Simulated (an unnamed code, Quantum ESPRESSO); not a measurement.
# BP (F-43m): third-order response, part 2 of 3

Wanted: vibrational spectra of BP (F-43m) from linear and non-linear response.

Quantum ESPRESSO 8.0 development, patched; DFT LDA, scalar-relativistic, plane waves, PseudoDojo norm-conserving pseudopotentials.

So far. Step 2 (A probe with smearing): A gap of 1.3 eV opens on this mesh, so the crystal is taken as an insulator; the start stands at -5.5 GPa. Step 4 (Self-consistent run for the response): The cell stands at -0.043 GPa, close enough for phonons. The relaxed cell has a = 4.487 Å (conventional setting).

### Step 5. Zone-centre response

At q = 0 one unit cell holds all displacements; symmetry groups them into irreducible representations that are solved one by one. The response to a field gives ε∞ and the Born charges, which polar modes need. Third-order response adds the Raman tensors.

ph.in

```
phonons
&inputph
   prefix = 'x'
   outdir = './tmp'
   fildyn = 'g.dyn'
   tr2_ph = 1.0d-18
   epsil = .true.
   lraman = .true.
   elop = .true.
/
0.000000000000 0.000000000000 0.000000000000
```

Started as:

```console
> OMP_NUM_THREADS=1 mpirun -n 2 ph.x -nk 2 -in ph.in > ph.out
```

The log of the run:

```text
[banners, grids, parts of the stress and lines that vanish by symmetry left out]
[banner, memory and clock lines left out]
Program PHONON v.8.0dev

     Dynamical matrices for q-points given in input
     (   1q-points):
       N         xq(1)         xq(2)         xq(3)
       1   0.000000000   0.000000000   0.000000000

     ./tmp/x.save/

     IMPORTANT: XC functional enforced from input :
     Exchange-correlation= PW
                           (   1   4   0   0   0   0   0)
     Any further DFT definition will be discarded
     Please, verify this is what you really want

     G-vector sticks info

     Reading collected, re-writing distributed wavefunctions in ./tmp/

     Number and degeneracy of irreps per q-point
       N         xq(1)         xq(2)         xq(3)   N irreps
       1   0.000000000   0.000000000   0.000000000       2
        3   3

     Calculation of q =    0.0000000   0.0000000   0.0000000

     phonons

     bravais-lattice index     =            2
     lattice parameter (alat)  =       8.4796  a.u.
     unit-cell volume          =     152.4309 (a.u.)^3
     number of atoms/cell      =            2
     number of atomic types    =            2
     kinetic-energy cut-off    =      76.0000  Ry
     charge density cut-off    =     304.0000  Ry
     convergence threshold     =      1.0E-18
     beta                      =       0.7000
     number of iterations used =            4
     Exchange-correlation= PW
                           (   1   4   0   0   0   0   0)

     celldm(1)=    8.47965  celldm(2)=    0.00000  celldm(3)=    0.00000
     celldm(4)=    0.00000  celldm(5)=    0.00000  celldm(6)=    0.00000

     crystal axes: (cart. coord. in units of alat)
               a(1) = ( -0.5000  0.0000  0.5000 )
               a(2) = (  0.0000  0.5000  0.5000 )
               a(3) = ( -0.5000  0.5000  0.0000 )

     reciprocal axes: (cart. coord. in units 2 pi/alat)
               b(1) = ( -1.0000 -1.0000  1.0000 )
               b(2) = (  1.0000  1.0000  1.0000 )
               b(3) = ( -1.0000  1.0000 -1.0000 )

     Atoms inside the unit cell:

     Cartesian axes

     site n.  atom      mass           positions (alat units)
        1  B      10.8100   tau(    1) = (    0.00000    0.00000    0.00000  )
        2  P      30.9738   tau(    2) = (   -0.25000    0.25000    0.25000  )

     Computing dynamical matrix for
                    q = (   0.0000000   0.0000000   0.0000000 )

     25 Sym.Ops. (with q -> -q+G )

     G cutoff =  553.6932  (  13635 G-vectors)     FFT grid: ( 36, 36, 36)
     number of k points=    29
                       cart. coord. in units 2pi/alat
        k(    1) = (   0.0000000   0.0000000   0.0000000), wk =   0.0039062
        k(    2) = (  -0.1250000   0.1250000  -0.1250000), wk =   0.0312500
        k(    3) = (  -0.2500000   0.2500000  -0.2500000), wk =   0.0312500
        [... further k-points left out ...]

     PseudoPot. # 1 for B  read from file:
     ./pseudo/B.upf
     Pseudo is Norm-conserving + core correction, Zval =  3.0

     PseudoPot. # 2 for P  read from file:
     ./pseudo/P.upf
     Pseudo is Norm-conserving + core correction, Zval =  5.0

     Mode symmetry, T_d (-43m)  point group:

     Electric field:
     Dielectric constant
     Born effective charges as d Force / d E
     Raman tensor
     Electro-optic tensor

     Atomic displacements:
     There are    2 irreducible representations

     Representation     1      3 modes -  To be done

     Representation     2      3 modes -  To be done

     Alpha used in Ewald sum =   2.8000

     Electric Fields Calculation

     The passes end when |ddv_scf|^2 is under  1.2E-19 (on this mesh; tr2_ph alone asks  1.0E-18)

      iter #   1   av.it.:   6.4
      thresh= 1.000E-02 alpha_mix =  0.700 |ddv_scf|^2 =  5.828E-08

      [... iterations left out ...]
      iter #   8   av.it.:  11.6
      thresh= 7.386E-11 alpha_mix =  0.700 |ddv_scf|^2 =  1.502E-21

     End of electric fields calculation

          Dielectric constant in cartesian axis

          (       9.460457260       0.000000000      -0.000000000 )
          (       0.000000000       9.460457260       0.000000000 )
          (      -0.000000000       0.000000000       9.460457260 )

          Effective charges (d Force / dE) in cartesian axis without acoustic sum rule applied (asr)

           atom    1  B     Mean Z*:       -0.67682
      Ex  (       -0.67682        0.00000        0.00000 )
      Ey  (       -0.00000       -0.67682        0.00000 )
      Ez  (        0.00000        0.00000       -0.67682 )
           atom    2  P     Mean Z*:        0.60376
      Ex  (        0.60376        0.00000       -0.00000 )
      Ey  (        0.00000        0.60376        0.00000 )
      Ez  (       -0.00000        0.00000        0.60376 )

          Effective charges Sum: Mean:       -0.07305
             -0.07305       -0.00000        0.00000
              0.00000       -0.07305        0.00000
              0.00000        0.00000       -0.07305

          Effective charges (d Force / dE) in cartesian axis with asr applied:
           atom    1  B     Mean Z*:       -0.64029
      E*x (       -0.64029        0.00000        0.00000 )
      E*y (       -0.00000       -0.64029        0.00000 )
      E*z (        0.00000        0.00000       -0.64029 )
           atom    2  P     Mean Z*:        0.64029
      E*x (        0.64029       -0.00000       -0.00000 )
      E*y (        0.00000        0.64029       -0.00000 )
      E*z (       -0.00000       -0.00000        0.64029 )

     Calling punch_plot_e
     Writing on file  drho

     Computing Pc [DH,Drho] |psi>

     Derivative coefficient:  0.001000    Threshold: 1.00E-12
     Non-scf  u_k: avg # of iterations = 18.0
     Non-scf Du_k: avg # of iterations = 25.5

          Dielectric constant from finite-differences

          (       9.460323247      -0.000000000      -0.000000000 )
          (      -0.000000000       9.460323247       0.000000000 )
          (       0.000000000       0.000000000       9.460323247 )

              Electro-optic tensor is defined as
            the derivative of the dielectric tensor
              with respect to one electric field
                 units are Rydberg a.u.

            to obtain the static chi^2 multiply by 1/2

            to convert to pm/Volt multiply per 2.7502

          Electro-optic tensor in cartesian axis:

          (      -0.000000000      -0.000000000      -0.000000000 )
          (      -0.000000000      -0.000000000      18.330872903 )
          (      -0.000000000      18.330872903      -0.000000000 )

          (      -0.000000000      -0.000000000      18.330872903 )
          (      -0.000000000      -0.000000000       0.000000000 )
          (      18.330872903       0.000000000      -0.000000000 )

          (      -0.000000000      18.330872903      -0.000000000 )
          (      18.330872903      -0.000000000       0.000000000 )
          (      -0.000000000      -0.000000000      -0.000000000 )

          Electro-optic tensor: contribution #   1

          (      -0.000000000       0.000000000       0.000000000 )
          (      -0.000000000      -0.000000000      18.219454972 )
          (       0.000000000      18.219454972      -0.000000000 )

          (      -0.000000000      -0.000000000      18.219454972 )
          (      -0.000000000       0.000000000      -0.000000000 )
          (      18.219454972      -0.000000000       0.000000000 )

          (      -0.000000000      18.219454972      -0.000000000 )
          (      18.219454972      -0.000000000       0.000000000 )
          (      -0.000000000       0.000000000      -0.000000000 )

          Electro-optic tensor: contribution #   2

          (       0.000000000       0.000000000      -0.000000000 )
          (      -0.000000000      -0.000000000       0.111417930 )
          (       0.000000000       0.111417930      -0.000000000 )

          (      -0.000000000       0.000000000       0.111417930 )
          (      -0.000000000      -0.000000000      -0.000000000 )
          (       0.111417930       0.000000000      -0.000000000 )

          (       0.000000000       0.111417930      -0.000000000 )
          (       0.111417930       0.000000000      -0.000000000 )
          (       0.000000000       0.000000000       0.000000000 )

     Computing Second order response

      iter #   1   av.it.:   9.7
      thresh= 1.000E-02 alpha_mix =  0.700 |ddv_scf|^2 =  2.734E-07

      [... iterations left out ...]
      iter #   9   av.it.:  12.6
      thresh= 4.736E-11 alpha_mix =  0.700 |ddv_scf|^2 =  1.466E-20

          Raman tensor (au^-1) in cartesian axis

           atom      1
          (      -0.000000000      -0.000000000      -0.000000000 )
          (      -0.000000000       0.000000000       2.911682262 )
          (      -0.000000000       2.911682262      -0.000000000 )

          (       0.000000000      -0.000000000       2.911682262 )
          (      -0.000000000       0.000000000      -0.000000000 )
          (       2.911682262      -0.000000000      -0.000000000 )

          (      -0.000000000       2.911682262      -0.000000000 )
          (       2.911682262       0.000000000      -0.000000000 )
          (      -0.000000000      -0.000000000      -0.000000000 )

           atom      2
          (       0.000000000      -0.000000000       0.000000000 )
          (       0.000000000       0.000000000      -2.920896120 )
          (      -0.000000000      -2.920896120      -0.000000000 )

          (      -0.000000000      -0.000000000      -2.920896120 )
          (       0.000000000      -0.000000000       0.000000000 )
          (      -2.920896120       0.000000000      -0.000000000 )

          (      -0.000000000      -2.920896120       0.000000000 )
          (      -2.920896120      -0.000000000      -0.000000000 )
          (       0.000000000      -0.000000000       0.000000000 )

     Raman tensor (A^2)

     atom #    1    pol.  1
     -0.229019786557E-14     -0.223520169041E-14     -0.153596460624E-14
     -0.223520169041E-14      0.223520169041E-14      0.989029930977E+01
     -0.191308123591E-14      0.989029930977E+01     -0.191308123591E-14
     atom #    1    pol.  2
      0.404614717245E-15     -0.191308123591E-14      0.989029930977E+01
     -0.404614717245E-15      0.191308123591E-14     -0.404614717245E-15
[...]
atom #    1    pol.  3
[...]
atom #    2    pol.  1
[...]
atom #    2    pol.  2
[...]
atom #    2    pol.  3
[...]
0.793516241587E-15     -0.230198276025E-14      0.381044927891E-14

     Representation #   1 modes #   1   2   3

     Self-consistent Calculation

     The passes end when |ddv_scf|^2 is under  1.2E-19 (on this mesh; tr2_ph alone asks  1.0E-18)

      iter #   1   av.it.:   6.8
      thresh= 1.000E-02 alpha_mix =  0.700 |ddv_scf|^2 =  4.141E-08

      [... iterations left out ...]
      iter #   8   av.it.:  11.9
      thresh= 7.646E-11 alpha_mix =  0.700 |ddv_scf|^2 =  3.899E-21

     End of self-consistent calculation

     Convergence has been achieved

     Representation #   2 modes #   4   5   6

     Self-consistent Calculation

     The passes end when |ddv_scf|^2 is under  1.2E-19 (on this mesh; tr2_ph alone asks  1.0E-18)

      iter #   1   av.it.:   7.0
      thresh= 1.000E-02 alpha_mix =  0.700 |ddv_scf|^2 =  4.174E-08

      [... iterations left out ...]
      iter #   8   av.it.:  11.8
      thresh= 5.262E-11 alpha_mix =  0.700 |ddv_scf|^2 =  2.360E-21

     End of self-consistent calculation

     Convergence has been achieved

     Number of q in the star =    1
     List of q in the star:
          1   0.000000000   0.000000000   0.000000000

          Dielectric constant in cartesian axis

          (       9.460457260       0.000000000      -0.000000000 )
          (       0.000000000       9.460457260       0.000000000 )
          (      -0.000000000       0.000000000       9.460457260 )

          Effective charges (d Force / dE) in cartesian axis without acoustic sum rule applied (asr)

           atom    1  B     Mean Z*:       -0.67682
      Ex  (       -0.67682        0.00000        0.00000 )
      Ey  (       -0.00000       -0.67682        0.00000 )
      Ez  (        0.00000        0.00000       -0.67682 )
           atom    2  P     Mean Z*:        0.60376
      Ex  (        0.60376        0.00000       -0.00000 )
      Ey  (        0.00000        0.60376        0.00000 )
      Ez  (       -0.00000        0.00000        0.60376 )

          Effective charges Sum: Mean:       -0.07305
             -0.07305       -0.00000        0.00000
              0.00000       -0.07305        0.00000
              0.00000        0.00000       -0.07305

          Effective charges (d Force / dE) in cartesian axis with asr applied:
           atom    1  B     Mean Z*:       -0.64029
      E*x (       -0.64029        0.00000        0.00000 )
      E*y (       -0.00000       -0.64029        0.00000 )
      E*z (        0.00000        0.00000       -0.64029 )
           atom    2  P     Mean Z*:        0.64029
      E*x (        0.64029       -0.00000       -0.00000 )
      E*y (        0.00000        0.64029       -0.00000 )
      E*z (       -0.00000       -0.00000        0.64029 )

     Diagonalizing the dynamical matrix

     q = (    0.000000000   0.000000000   0.000000000 )

 **************************************************************************
     freq (    1) =      -0.014521 [THz] =      -0.484381 [cm-1]
     freq (    2) =      -0.014521 [THz] =      -0.484381 [cm-1]
     freq (    3) =      -0.014521 [THz] =      -0.484381 [cm-1]
     freq (    4) =      24.625464 [THz] =     821.417048 [cm-1]
     freq (    5) =      24.625464 [THz] =     821.417048 [cm-1]
     freq (    6) =      24.625464 [THz] =     821.417048 [cm-1]
 **************************************************************************

     Mode symmetry, T_d (-43m)  point group:

     freq (   1-   3) =         -0.5  [cm-1]   --> T_2  G_15 P_4   I+R
     freq (   4-   6) =        821.4  [cm-1]   --> T_2  G_15 P_4   I+R
```

Read from the output:

| Property | Result |
| --- | --- |
| miss of the charge sum rule | 0.07306 e |
| largest acoustic frequency at the zone centre before the sum rule | -0.48 cm⁻¹ |
| highest optical zone-centre mode (no LO-TO term) | 821.4 cm⁻¹ |
| lowest optical zone-centre mode | 821.4 cm⁻¹ |
| mean high-frequency dielectric constant | 9.460 |
| largest Born charge in size (third of the trace) | 0.6768 e |

Born charge (rows field, columns displacement), before the sum rule (e), principal values of the symmetric part by kind of site:

```tsv
atom	atoms with these values	low	middle	high	mean
B1	1	-0.6768	-0.6768	-0.6768	-0.6768
P2	1	0.6038	0.6038	0.6038	0.6038
```

In full for P2:

```
0.6038 0.0000 0.0000
0.0000 0.6038 0.0000
0.0000 0.0000 0.6038
```

High-frequency dielectric tensor:

```
9.46 0.00 0.00
0.00 9.46 0.00
0.00 0.00 9.46
```

The acoustic modes at Γ come out as far as 0.5 cm⁻¹ from zero, where they should vanish, a small numerical error; the Born charges miss their sum rule by 0.073 e, too much: mesh or cutoff is short for the field response.

### Step 6. Modes with the sum rule

A rigid shift of the crystal must cost nothing, but grids and finite bases break this; the acoustic sum rule is imposed before the matrix is diagonalised again. With Born charges the intensities follow, and the static dielectric tensor.

dynmat.in

```
&input
   fildyn = 'g.dyn'
   asr = 'simple'
   fileig = 'dynmat.eig'
   lperm = .true.
/
```

Started as:

```console
> dynmat.x -in dynmat.in > dynmat.out
```

The log of the run:

```text
[banner, memory and clock lines left out]
Program DYNMAT v.8.0dev

     Reading Dynamical Matrix from file g.dyn
     ...Force constants read
     ...epsilon and Z* read
     ...Raman cross sections read
     A direction for q was not specified:TO-LO splitting will be absent

     Polarizability (A^3 units)
     multiply by 0.261770 for Clausius-Mossotti correction (not under assume_isolated = 'mt')
        15.207591    0.000000   -0.000000
         0.000000   15.207591    0.000000
        -0.000000    0.000000   15.207591

     IR activities are in (D/A)^2/amu units
     Raman activities are in A^4/amu units
     multiply Raman by 0.004695 for Clausius-Mossotti correction (not under assume_isolated = 'mt')

# mode   [cm-1]    [THz]      IR          Raman   depol.fact
    1      0.00    0.0000    0.0000         0.0005    0.7500
    2      0.00    0.0000    0.0000         0.0005    0.7500
    3      0.00    0.0000    0.0000         0.0005    0.7500
    4    821.42   24.6255    1.1803       256.7655    0.7500
    5    821.42   24.6255    1.1803       256.7655    0.7500
    6    821.42   24.6255    1.1803       256.7655    0.7500

Electronic dielectric permittivity tensor (relative, adimensional)
         9.460457    0.000000   -0.000000
         0.000000    9.460457    0.000000
        -0.000000    0.000000    9.460457

 ... with zone-center polar mode contributions
         9.625638   -0.000000   -0.000000
        -0.000000    9.625638    0.000000
        -0.000000    0.000000    9.625638
```

Read from the output:

| Quantity | Value |
| --- | --- |
| mean static dielectric constant | 9.626 |

Unit eigenvectors of the mass-weighted matrix after the sum rule; no LO-TO term. The modes at Γ (shares of kinetic energy by element, %):

```tsv
mode	frequency (cm⁻¹)	symmetry	B %	P %
1	0.0	acoustic	26	74
2	0.0	acoustic	26	74
3	0.0	acoustic	26	74
4	821.4	T2	74	26
5	821.4	T2	74	26
6	821.4	T2	74	26
```

Displacements in mode 6 (821.4 cm⁻¹), the largest set to 1:
```
B1   0.00  1.00  0.00
P2   0.00 -0.35  0.00
```

Degenerate modes summed, no LO-TO term. Lines of the infrared spectrum (strongest = 100):

```tsv
position (cm⁻¹)	lines merged	label	IR intensity, relative
821	3	T2	100
```

Degenerate modes summed. Lines of the Raman spectrum (strongest = 100):

```tsv
position (cm⁻¹)	lines merged	label	Raman activity, relative
821	3	T2	100
```

Static dielectric tensor (ions relaxed, fixed cell):

```
9.63 0.00 0.00
0.00 9.63 0.00
0.00 0.00 9.63
```

The rule moves no optical mode by more than 0.1 cm⁻¹.

### Step 7. Sum rules set otherwise (asr crystal)

The rule can be imposed in more than one way; the choices should agree where the raw error is small.

dynmat.in

```
&input
   fildyn = 'g.dyn'
   asr = 'crystal'
   fileig = 'dynmat.eig'
   lperm = .true.
/
```

Started as:

```console
> dynmat.x -in dynmat.in > dynmat.out
```

The log of the run:

```text
[banner, memory and clock lines left out]
Program DYNMAT v.8.0dev

     Reading Dynamical Matrix from file g.dyn
     ...Force constants read
     ...epsilon and Z* read
     ...Raman cross sections read
     Acoustic Sum Rule: || Z*(ASR) - Z*(orig)|| =    8.947137E-02
     Acoustic Sum Rule: ||dyn(ASR) - dyn(orig)||=    2.015217E-06
     A direction for q was not specified:TO-LO splitting will be absent

     Polarizability (A^3 units)
     multiply by 0.261770 for Clausius-Mossotti correction (not under assume_isolated = 'mt')
        15.207591    0.000000   -0.000000
         0.000000   15.207591    0.000000
        -0.000000    0.000000   15.207591

     IR activities are in (D/A)^2/amu units
     Raman activities are in A^4/amu units
     multiply Raman by 0.004695 for Clausius-Mossotti correction (not under assume_isolated = 'mt')

# mode   [cm-1]    [THz]      IR          Raman   depol.fact
    1     -0.00   -0.0000    0.0000         0.0005    0.7500
    2      0.00    0.0000    0.0000         0.0005    0.7500
    3      0.00    0.0000    0.0000         0.0005    0.7500
    4    821.42   24.6255    1.1803       256.7655    0.7500
    5    821.42   24.6255    1.1803       256.7655    0.7500
    6    821.42   24.6255    1.1803       256.7655    0.7500

Electronic dielectric permittivity tensor (relative, adimensional)
         9.460457    0.000000   -0.000000
         0.000000    9.460457    0.000000
        -0.000000    0.000000    9.460457

 ... with zone-center polar mode contributions
         9.625638   -0.000000    0.000000
        -0.000000    9.625638    0.000000
         0.000000    0.000000    9.625638
```

Zone-centre frequencies as printed; negative means imaginary. Modes:

```tsv
mode	frequency (cm⁻¹)
1	0
2	0
3	0
4	821.4
5	821.4
6	821.4
```

Against the first rule no mode moves by more than 0.1 cm⁻¹.

[end of part 2 of 3]

[Host names and launcher messages were left out of these logs when they were recorded.]

[Logs are printed without paths, hosts, clocks, repeated set-up lines and the standing remarks that a program may print on its own settings, such as how far it seeks lower states.]

[Hosts, paths, dates, database ids (printed as entryN), source tags and the programs' standing remarks are cut or masked in the printed files.]
